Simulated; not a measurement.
# AcClO (PbFCl-type structure)

Method: PBE, scalar-relativistic; no spin polarisation; PAW, 600 eV, Γ-centred 6×6×4 mesh, 0.05 eV Gaussian smearing. The datasets are the program's generated set soft_2.

```yaml
crystal:
  lattice:
    - [4.27322, 0.00000, 0.00000]
    - [0.00000, 4.27322, 0.00000]
    - [0.00000, 0.00000, 7.17650]
  atoms:
    - { symbol: Ac, position: [0.50000, 0.00000, 0.17670] }
    - { symbol: Ac, position: [0.00000, 0.50000, 0.82330] }
    - { symbol: O, position: [0.00000, 0.00000, 0.00000] }
    - { symbol: O, position: [0.50000, 0.50000, 0.00000] }
    - { symbol: Cl, position: [0.50000, 0.00000, 0.63104] }
    - { symbol: Cl, position: [0.00000, 0.50000, 0.36896] }
```

The compound is reported in the structure type of the start.

The cell is relaxed to zero pressure at this level.

The cell has space group P4/nmm (read at 0.01 Å). In it the stress is 0.00, 0.00, 0.03, 0.00, 0.00, 0.00 GPa and the largest force component 0.002 eV/Å. Each change below starts from this cell, without further relaxation. Stress is in GPa, positive in compression, in the order xx, yy, zz, yz, xz, xy; energies are counted from the cell above.

What happens when atom 2 (Ac) is moved by 0.05 Å along z?

The energy changes by 15.7 meV per cell, and the force on it along the shift is -0.628 eV/Å (−F/u = 12.55 eV/Å²). Stress: 0.74, 0.74, 0.73, 0.00, 0.00, 0.00. The gap on the mesh goes from 4.46 eV to 4.66 eV.
| atom | Fx (eV/Å) | Fy | Fz |
| --- | --- | --- | --- |
| Ac1 | 0.000 | 0.000 | 0.256 |
| Ac2 | 0.000 | 0.000 | -0.628 |
| O3 | 0.000 | 0.000 | 0.193 |
| O4 | 0.000 | 0.000 | 0.193 |
| Cl5 | 0.000 | 0.000 | 0.031 |
| Cl6 | 0.000 | 0.000 | -0.044 |
In a harmonic crystal the energy would rise by −½F·u = ½ × 12.55 × 0.05² eV = 15.7 meV, which matches.

One atom was moved along a Cartesian axis, and these forces appeared. Which atom, and about how far?
| atom | Fx (eV/Å) | Fy | Fz |
| --- | --- | --- | --- |
| Ac1 | -0.462 | 0.000 | 0.043 |
| Ac2 | 0.107 | 0.000 | -0.013 |
| O3 | 0.186 | 0.000 | -0.037 |
| O4 | 0.125 | 0.000 | -0.002 |
| Cl5 | 0.009 | 0.000 | 0.005 |
| Cl6 | 0.035 | 0.000 | 0.003 |

Atom 1 (Ac) is moved by 0.08 Å along x; the energy changes by 18.3 meV per cell.

A single strain component, atoms carried along, gave the stress 0.03, 0.05, 0.06, 0.90, 0.00, 0.00. Which component, and about how large?

An engineering strain of -2 % in yz; the energy changes by 7.4 meV per cell.

A single strain component, atoms carried along, gave the stress -1.53, -3.72, -1.73, 0.00, 0.00, 0.00. Which component, and about how large?

An engineering strain of 3 % in yy; the energy changes by 47.4 meV per cell.

All atoms and the cell are disturbed at random:
```
CELL_PARAMETERS angstrom
4.26565 -0.00344 0.09104
-0.00344 4.27006 0.00318
0.15289 0.00535 7.23581
ATOMIC_POSITIONS crystal
Ac 0.49756 0.00895 0.17713
Ac 0.00053 0.49855 0.82657
O 0.00400 0.00318 0.99815
O 0.49659 0.49377 0.99848
Cl 0.50302 0.99015 0.63328
Cl 0.99830 0.50541 0.36640
```
Give the energy change, the stress and the forces.

51.7 meV per cell; stress 0.19, 0.17, -0.09, -0.53, -1.79, 0.11 GPa. The gap on the mesh goes from 4.46 eV to 4.50 eV.
```tsv
atom	Fx (eV/Å)	Fy	Fz
Ac1	-0.236	-0.255	-0.054
Ac2	0.306	0.082	-0.304
O3	-0.166	-0.118	0.227
O4	0.106	0.259	0.197
Cl5	0.006	0.094	-0.078
Cl6	-0.016	-0.062	0.012
```

All atoms and the cell are disturbed at random:
```xyz
6
Lattice="4.2533 0.0497 -0.0258 0.0497 4.2998 -0.0185 -0.0434 -0.0311 7.1755" Properties=species:S:1:pos:R:3 pbc="T T T"
Ac    2.0992   -0.0306    1.2064
Ac   -0.0145    2.1167    5.8642
O     0.0389   -0.0656   -0.0115
O     2.2479    2.1501    0.0064
Cl    2.0238    0.0294    4.5432
Cl   -0.0276    2.2621    2.6757
```
Give the energy change, the stress and the forces.

110.8 meV per cell; stress 1.01, 0.13, 0.60, 0.76, 0.70, -1.04 GPa. The gap on the mesh goes from 4.46 eV to 4.47 eV.
```tsv
atom	Fx (eV/Å)	Fy	Fz
Ac1	0.432	0.249	0.500
Ac2	0.097	-0.195	0.166
O3	-0.213	0.275	-0.229
O4	-0.552	-0.087	-0.356
Cl5	0.156	-0.006	-0.028
Cl6	0.081	-0.236	-0.053
```

Kohn–Sham gaps of semilocal functionals lie under measured ones, often by a third or more. No spin–orbit coupling, a notable omission for heavy elements.

Cost: 7 timed runs behind this (PBE single point; inputs of 6 atoms) took 8.4 to 28 s of wall time each (median 13 s), on 4 threads of Intel Xeon Platinum 8375C (Ice Lake). Launch command: `dft run input.yaml --threads 4 --pin off --max-ram 8192MiB --backend cpu --events-out ev --progress --plain --runs-dir out`. The hosts were shared with other jobs. The program was a development build.
